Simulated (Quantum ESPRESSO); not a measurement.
# Tuning the work function of Au(111), part 4 of 12

Aim: how a monolayer of each of several elements shifts the work function of Au(111).

Quantum ESPRESSO 7.5; plane-wave DFT, PBE, GBRV ultrasoft pseudopotentials.

So far. Step 5 (Projections on atomic orbitals, clean face): The atomic orbitals miss 0.1 % of the occupied states; for empty states the projections can miss much more. Step 6 (Relaxing the ions, Li overlayer): The relaxation lowers the energy by 9 meV an atom. On the free atoms the largest force ends at 0.010 eV/Å.

## (7) SCF with pw.x, Li overlayer, with startingpot = atomic

Input file Li.esm.try.in:

```
&control
  prefix = 'Li.esm'
  outdir = './out'
  pseudo_dir = './pseudo'
  calculation = 'scf'
  tprnfor = .true.
/
&system
  ibrav = 0
  nat = 6
  ntyp = 2
  ecutwfc = 40
  ecutrho = 200
  occupations = 'smearing'
  smearing = 'mv'
  degauss = 0.02
  assume_isolated = 'esm'
  esm_bc = 'bc1'
/
&electrons
  conv_thr = 1e-07
  mixing_beta = 0.4
  electron_maxstep = 120
  mixing_mode = 'local-TF'
/
ATOMIC_SPECIES
  Au  196.9666  au_pbe_v1.uspp.F.UPF
  Li  6.9400  li_pbe_v1.4.uspp.F.UPF
CELL_PARAMETERS angstrom
  2.88499566724111 0.00000000000000 0.00000000000000
  1.44249783362056 2.49847953763884 0.00000000000000
  0.00000000000000 0.00000000000000 28.42235639317470
ATOMIC_POSITIONS crystal
  Au  0.666666666700 0.666666666700 -0.205385742600
  Au  0.000000000000 0.000000000000 -0.122507705800
  Au  0.333333333300 0.333333333300 -0.039629669000
  Au  0.666666666700 0.666666666700 0.046379054800
  Au  0.000000000000 0.000000000000 0.134748036700
  Li  0.333333333300 0.333333333300 0.205385742600
K_POINTS automatic
  12 12 1 0 0 0
```

The run is started by

```bash
$ OMP_NUM_THREADS=1 mpirun -n 4 pw.x -nk 4 -in Li.esm.try.in > Li.esm.try.out
```

Log:

```text
[banner, memory and clock lines left out]
Program PWSCF v.7.5 starts

          URL

     Message from routine setup:
     using ibrav=0 with symmetry is DISCOURAGED, use correct ibrav instead

     G-vector sticks info

     bravais-lattice index     =            0
     lattice parameter (alat)  =       5.4519  a.u.
     unit-cell volume          =    1382.5398 (a.u.)^3
     number of atoms/cell      =            6
     number of atomic types    =            2
     number of electrons       =        58.00
     number of Kohn-Sham states=           35
     kinetic-energy cutoff     =      40.0000  Ry
     charge density cutoff     =     200.0000  Ry
     scf convergence threshold =      1.0E-07
     mixing beta               =       0.4000
     number of iterations used =            8  local-TF  mixing
     Exchange-correlation=  SLA  PW   PBX  PBC
                           (   1   4   3   4   0   0   0)

     Effective Screening Medium Method
     Boundary Conditions: Vacuum-Slab-Vacuum
     total charge in unit cell        =   0.0000
     grid points for fit at edges     =        4

     celldm(1)=   5.451852  celldm(2)=   0.000000  celldm(3)=   0.000000
     celldm(4)=   0.000000  celldm(5)=   0.000000  celldm(6)=   0.000000

     crystal axes: (cart. coord. in units of alat)
               a(1) = (   1.000000   0.000000   0.000000 )
               a(2) = (   0.500000   0.866025   0.000000 )
               a(3) = (   0.000000   0.000000   9.851785 )

     reciprocal axes: (cart. coord. in units 2 pi/alat)
               b(1) = (  1.000000 -0.577350  0.000000 )
               b(2) = (  0.000000  1.154701  0.000000 )
               b(3) = (  0.000000  0.000000  0.101504 )

     PseudoPot. # 1 for Au read from file:
     ./pseudo/au_pbe_v1.uspp.F.UPF
     Pseudo is Ultrasoft + core correction, Zval = 11.0
     Generated by new atomic code, or converted to UPF format
     Using radial grid of  985 points,  7 beta functions with:
                l(1) =   0
                l(2) =   0
                l(3) =   1
                l(4) =   1
                l(5) =   2
                l(6) =   2
                l(7) =   3
     Q(r) pseudized with  6 coefficients,  rinner =    1.900   1.900   1.900
                                                       1.900   1.900   1.900
                                                       1.900

     PseudoPot. # 2 for Li read from file:
     ./pseudo/li_pbe_v1.4.uspp.F.UPF
     Pseudo is Ultrasoft, Zval =  3.0
     Generated by new atomic code, or converted to UPF format
     Using radial grid of  751 points,  5 beta functions with:
                l(1) =   0
                l(2) =   0
                l(3) =   0
                l(4) =   1
                l(5) =   1
     Q(r) pseudized with 10 coefficients,  rinner =    1.150   1.150   1.150

     atomic species   valence    mass     pseudopotential
[...]
c_bands:  1 eigenvalues not converged
     ethr =  1.00E-02,  avg # of iterations = 41.1

     negative rho (up, down):  1.627E+00 0.000E+00

     total energy              =    -604.04908416 Ry
     estimated scf accuracy    <     776.67634552 Ry

     iteration #  4     ecut=    40.00 Ry     beta= 0.40
     Davidson diagonalization with overlap
     c_bands:  2 eigenvalues not converged
     c_bands:  1 eigenvalues not converged
     ethr =  1.00E-02,  avg # of iterations = 11.4

     negative rho (up, down):  1.665E+00 0.000E+00

     total energy              =    -605.59634205 Ry
     estimated scf accuracy    <     899.07559402 Ry

     iteration #  5     ecut=    40.00 Ry     beta= 0.40
     Davidson diagonalization with overlap
     ethr =  1.00E-02,  avg # of iterations =  1.3

     negative rho (up, down):  1.045E+01 0.000E+00

     total energy              =    -692.89784759 Ry
     estimated scf accuracy    <     908.24624716 Ry

     iteration #  6     ecut=    40.00 Ry     beta= 0.40
     Davidson diagonalization with overlap
     c_bands:  5 eigenvalues not converged
     ethr =  1.00E-02,  avg # of iterations = 47.3

     negative rho (up, down):  8.113E+00 0.000E+00

     total energy              =   -2160.65085814 Ry
     estimated scf accuracy    <   14959.89139961 Ry

     iteration #  7     ecut=    40.00 Ry     beta= 0.40
     Davidson diagonalization with overlap
     ethr =  1.00E-02,  avg # of iterations =  6.9

     negative rho (up, down):  6.037E+00 0.000E+00

     total energy              =   -2906.21688582 Ry
     estimated scf accuracy    <   14720.15602778 Ry

     iteration #  8     ecut=    40.00 Ry     beta= 0.40
     Davidson diagonalization with overlap
     ethr =  1.00E-02,  avg # of iterations =  8.3

     negative rho (up, down):  6.861E+00 0.000E+00

     total energy              =   -3443.20916256 Ry
     estimated scf accuracy    <   14353.54967814 Ry

     iteration #  9     ecut=    40.00 Ry     beta= 0.40
     Davidson diagonalization with overlap
     ethr =  1.00E-02,  avg # of iterations =  3.2

     negative rho (up, down):  7.265E+00 0.000E+00

     total energy              =   -3430.96573834 Ry
     estimated scf accuracy    <   13893.09176098 Ry

     iteration # 10     ecut=    40.00 Ry     beta= 0.40
     Davidson diagonalization with overlap
     ethr =  1.00E-02,  avg # of iterations =  1.2

     negative rho (up, down):  5.444E+00 0.000E+00

     total energy              =   -2829.36131228 Ry
     estimated scf accuracy    <   13825.70251755 Ry

     iteration # 11     ecut=    40.00 Ry     beta= 0.40
     Davidson diagonalization with overlap
     ethr =  1.00E-02,  avg # of iterations =  1.7

     negative rho (up, down):  6.602E+00 0.000E+00

     total energy              =   -2380.57987998 Ry
     estimated scf accuracy    <   13952.38002208 Ry

     iteration # 12     ecut=    40.00 Ry     beta= 0.40
     Davidson diagonalization with overlap
     ethr =  1.00E-02,  avg # of iterations =  8.7

     negative rho (up, down):  2.792E+01 0.000E+00

     total energy              =   -3387.59525096 Ry
     estimated scf accuracy    <   13687.64313602 Ry

     iteration # 13     ecut=    40.00 Ry     beta= 0.40
     Davidson diagonalization with overlap
     c_bands:  4 eigenvalues not converged
[MPI's abort notice left out]

"abort". This may have caused other processes in the application to be
terminated by signals sent by prterun (as reported here).
```

It took 3 min on 4 MPI ranks of Arm Neoverse V1, shared host; peak memory 0.49 GiB.

This try failed: “exit 1”.

The message is a late symptom: the SCF loop had diverged, with an estimated accuracy of 1.37e+04 Ry in its last cycle.

## (8) SCF with pw.x, Li overlayer

A plain periodic run, loosely converged, makes a sound starting density. Its levels are not used.

Li.esm.pre.in is the input of step 7 with these lines changed:

```diff
@@ -1,3 +1,3 @@
 &control
-  prefix = 'Li.esm'
+  prefix = 'Li.esm.pre'
   outdir = './out'
@@ -16,7 +16,5 @@
   degauss = 0.02
-  assume_isolated = 'esm'
-  esm_bc = 'bc1'
 /
 &electrons
-  conv_thr = 1e-07
+  conv_thr = 1e-05
   mixing_beta = 0.4
```

The run is started by

```bash
$ OMP_NUM_THREADS=1 mpirun -n 4 pw.x -nk 4 -in Li.esm.pre.in > Li.esm.pre.out
```

Log:

```text
[banner, memory and clock lines left out]
Program PWSCF v.7.5 starts
[citation notice left out]

[...]
Message from routine setup:
[...]
bravais-lattice index     =            0
     lattice parameter (alat)  =       5.4519  a.u.
     unit-cell volume          =    1382.5398 (a.u.)^3
     number of atoms/cell      =            6
     number of atomic types    =            2
     number of electrons       =        58.00
     number of Kohn-Sham states=           35
     kinetic-energy cutoff     =      40.0000  Ry
     charge density cutoff     =     200.0000  Ry
     scf convergence threshold =      1.0E-05
     mixing beta               =       0.4000
     number of iterations used =            8  local-TF  mixing
     Exchange-correlation=  SLA  PW   PBX  PBC
                           (   1   4   3   4   0   0   0)

[...]
PseudoPot. # 1 for Au read from file:
     ./pseudo/au_pbe_v1.uspp.F.UPF
     Pseudo is Ultrasoft + core correction, Zval = 11.0
     Generated by new atomic code, or converted to UPF format
     Using radial grid of  985 points,  7 beta functions with:
                l(1) =   0
                l(2) =   0
                l(3) =   1
                l(4) =   1
                l(5) =   2
                l(6) =   2
                l(7) =   3
     Q(r) pseudized with  6 coefficients,  rinner =    1.900   1.900   1.900
                                                       1.900   1.900   1.900
                                                       1.900

     PseudoPot. # 2 for Li read from file:
     ./pseudo/li_pbe_v1.4.uspp.F.UPF
     Pseudo is Ultrasoft, Zval =  3.0
     Generated by new atomic code, or converted to UPF format
     Using radial grid of  751 points,  5 beta functions with:
                l(1) =   0
                l(2) =   0
                l(3) =   0
                l(4) =   1
                l(5) =   1
     Q(r) pseudized with 10 coefficients,  rinner =    1.150   1.150   1.150

     atomic species   valence    mass     pseudopotential
     Au               11.00   196.96660     Au( 1.00)
     Li                3.00     6.94000     Li( 1.00)

      6 Sym. Ops. (no inversion) found

[...]
number of k points=    19  Marzari-Vanderbilt smearing, width (Ry)=  0.0200
[...]
Dense  grid:    66193 G-vectors     FFT dimensions: (  25,  25, 243)

     Smooth grid:    46885 G-vectors     FFT dimensions: (  24,  24, 225)

     Check: negative core charge=   -0.000006

     Initial potential from superposition of free atoms

     starting charge      57.5486, renormalised to      58.0000

     negative rho (up, down):  5.942E-05 0.000E+00
     Starting wfcs are   50 randomized atomic wfcs

     per-process dynamical memory:    76.1 Mb

     Self-consistent Calculation

     iteration #  1     ecut=    40.00 Ry     beta= 0.40
     Davidson diagonalization with overlap
     ethr =  1.00E-02,  avg # of iterations = 12.8

     negative rho (up, down):  4.888E-01 0.000E+00

     total energy              =    -544.93710092 Ry
     estimated scf accuracy    <    4270.68490323 Ry

     iteration #  2     ecut=    40.00 Ry     beta= 0.40
[...]
negative rho (up, down):  6.746E-01 0.000E+00

[...]
total energy              =    -589.56912632 Ry
     estimated scf accuracy    <     244.05733561 Ry

     iteration #  3     ecut=    40.00 Ry     beta= 0.40
[...]
negative rho (up, down):  6.561E-01 0.000E+00

[...]
total energy              =    -590.56610095 Ry
     estimated scf accuracy    <      39.42869342 Ry

     iteration #  4     ecut=    40.00 Ry     beta= 0.40
[...]
negative rho (up, down):  5.008E-01 0.000E+00

[...]
total energy              =    -590.64931672 Ry
     estimated scf accuracy    <       8.18473237 Ry

     iteration #  5     ecut=    40.00 Ry     beta= 0.40
[...]
negative rho (up, down):  3.599E-01 0.000E+00

[...]
total energy              =    -590.89803248 Ry
     estimated scf accuracy    <       3.25259663 Ry

     iteration #  6     ecut=    40.00 Ry     beta= 0.40
[...]
negative rho (up, down):  1.353E-01 0.000E+00

[...]
total energy              =    -590.53941863 Ry
     estimated scf accuracy    <       3.27651040 Ry

[...]
iteration # 28     ecut=    40.00 Ry     beta= 0.40
[...]
negative rho (up, down):  1.553E-03 0.000E+00

[...]
total energy              =    -589.39987580 Ry
     estimated scf accuracy    <       0.00639149 Ry

     iteration # 29     ecut=    40.00 Ry     beta= 0.40
[...]
negative rho (up, down):  4.170E-04 0.000E+00

[...]
total energy              =    -589.40052459 Ry
     estimated scf accuracy    <       0.00007251 Ry

     iteration # 30     ecut=    40.00 Ry     beta= 0.40
[...]
negative rho (up, down):  2.726E-04 0.000E+00

[...]
total energy              =    -589.40053083 Ry
     estimated scf accuracy    <       0.00001363 Ry

     iteration # 31     ecut=    40.00 Ry     beta= 0.40
[...]
negative rho (up, down):  5.914E-05 0.000E+00

[...]
End of self-consistent calculation

          k = 0.0000 0.0000 0.0000 (  6025 PWs)   bands (ev):

   -42.0897  -4.9718  -4.2331  -3.4069  -2.8233  -2.7239  -0.5596  -0.3171
    -0.1414  -0.1414  -0.1300  -0.0558  -0.0558   0.0141   0.0141   0.1160
     0.1160   0.2784   0.2784   0.7097   1.3097   1.3097   1.3349   1.3349
     1.6003   1.6003   2.0102   2.0102   2.1702   2.3831   2.3831   3.7797
     4.3352   7.5554   8.1242

          k = 0.0000 0.0962 0.0000 (  6013 PWs)   bands (ev):

   -42.0881  -4.7589  -4.0224  -3.1964  -2.6225  -2.5359  -0.5684  -0.4301
    -0.2423  -0.2270  -0.1142  -0.0084   0.0057   0.0530   0.0949   0.1429
     0.2232   0.2431   0.4037   0.4507   1.0880   1.1841   1.2522   1.3456
     1.4586   1.6120   1.7641   2.0135   2.1585   2.3924   2.9557   4.0931
     4.8605   7.7107   8.2587

[...]
the Fermi energy is     4.4962 ev

!    total energy              =    -589.40053091 Ry
     estimated scf accuracy    <       0.00000234 Ry
     smearing contrib. (-TS)   =      -0.00118776 Ry
     internal energy E=F+TS    =    -589.39934316 Ry

     The total energy is F=E-TS. E is the sum of the following terms:
     one-electron contribution =   -4436.71603695 Ry
     hartree contribution      =    2264.18786457 Ry
     xc contribution           =    -314.63078522 Ry
     ewald contribution        =    1897.75961444 Ry

     convergence has been achieved in  31 iterations

     negative rho (up, down):  5.914E-05 0.000E+00

     Forces acting on atoms (cartesian axes, Ry/au):

     atom    1 type  1   force =     0.00000000    0.00000000   -0.01811607
     atom    2 type  1   force =     0.00000000    0.00000000    0.00523571
     atom    3 type  1   force =     0.00000000    0.00000000    0.01237551
     atom    4 type  1   force =     0.00000000    0.00000000    0.00043607
     atom    5 type  1   force =     0.00000000    0.00000000    0.00062982
     atom    6 type  2   force =     0.00000000    0.00000000   -0.00056105

     Total force =     0.022576     Total SCF correction =     0.003100
     SCF correction compared to forces is large: reduce conv_thr to get better values

[...]
```

Wall time 98 s (4 MPI ranks); peak memory 0.81 GiB; 6.5 min of CPU time.

Read from the output:

- free energy: -8019.2028 eV
- Fermi energy: 4.496 eV

[end of part 4 of 12]

[Logs are printed without paths, hosts, clocks, repeated set-up lines and the standing remarks that a program may print on its own settings, such as how far it seeks lower states.]

[Hosts, paths, dates, database ids (printed as entryN), source tags and the programs' standing remarks are cut or masked in the printed files.]

[Maps of the electrostatic potential energy from the unnamed code leave out the sawtooth potential of an applied field or a dipole correction, so their vacuum need not be flat; planar profiles and work functions include it.]
